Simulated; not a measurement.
Method: DFT PBE, scalar-relativistic, plane waves, PAW. Settings: cutoff 420 eV, Γ-centred meshes spaced at most about 0.3 Å⁻¹, and about 0.25 Å⁻¹ or finer for metals (2π included), Gaussian smearing. No spin polarisation.

These are static total energies at zero pressure.

Task: Order these relaxed structures of Ca3SiSe by energy, lowest first, with the energy over the lowest of them.
A.

```xyz
10
Lattice="7.7153 0.0000 0.0000 -3.8576 6.6816 0.0000 0.0000 0.0000 12.1507" Properties=species:S:1:pos:R:3 pbc="T T T"
Ca    2.6357    0.0000    7.5099
Ca   -1.3178    2.2826    7.5099
Ca    2.5398    4.3991    7.5099
Ca   -2.5398    4.3991    4.6408
Ca    1.3178    2.2826    4.6408
Ca    5.0796    0.0000    4.6408
Si    0.0000    4.4544    6.0754
Si    3.8576    2.2272    6.0754
Se    0.0000    0.0000    8.5126
Se    0.0000    0.0000    3.6381
```

B.

```xyz
5
Lattice="4.7974 0.0000 0.0000 0.0000 4.7974 0.0000 0.0000 0.0000 6.1561" Properties=species:S:1:pos:R:3 pbc="T T T"
Ca    2.3987    0.0000    2.3571
Ca    0.0000    2.3987    2.3571
Ca    0.0000    0.0000    5.1874
Si    2.3987    2.3987    4.1917
Se    2.3987    2.3987    0.5501
```

C.

```xyz
5
Lattice="5.4945 0.0000 0.0000 0.0000 3.8543 4.2483 0.0000 -3.8543 4.2483" Properties=species:S:1:pos:R:3 pbc="T T T"
Ca    2.7473    2.1732    5.9911
Ca    2.7473   -2.1732    5.9911
Ca    0.0000    0.0000    3.8834
Si    2.7473    0.0000    4.2094
Se    0.0000    0.0000    0.9954
```

Result: C (0 meV/atom), A (34 meV/atom), B (97 meV/atom). Forms: C Amm2; A P-31m; B P4mm. Counting Se or Si atoms around Ca (for each partner element, those within 1.25 times its shortest distance or 1.15 times the sum of covalent radii, where it is the nearest in units of that sum or under 1.3; the shortest distance is added where it is long for a bond; a slash parts the counts of unlike sites): C has Ca 3/4; A has Ca 3; B has Ca 4/8 from 3.5 Å. All come from invented guesses. The lowest form computed isn't among them: it has space group P3m1 (No. 156), 28.5 Å³/atom and lies 225 meV/atom below the best shown.

No dispersion correction is applied, so the spacing and binding between layers, chains or molecules are poorly described (P-31m), and this can change margins and order among such cells. A magnetic state wasn't ruled out in cells without spin, among them P4mm. Cells relaxed within their symmetry can be saddle points. Some candidate types were left out of the draw beforehand, so a known form may be missing.
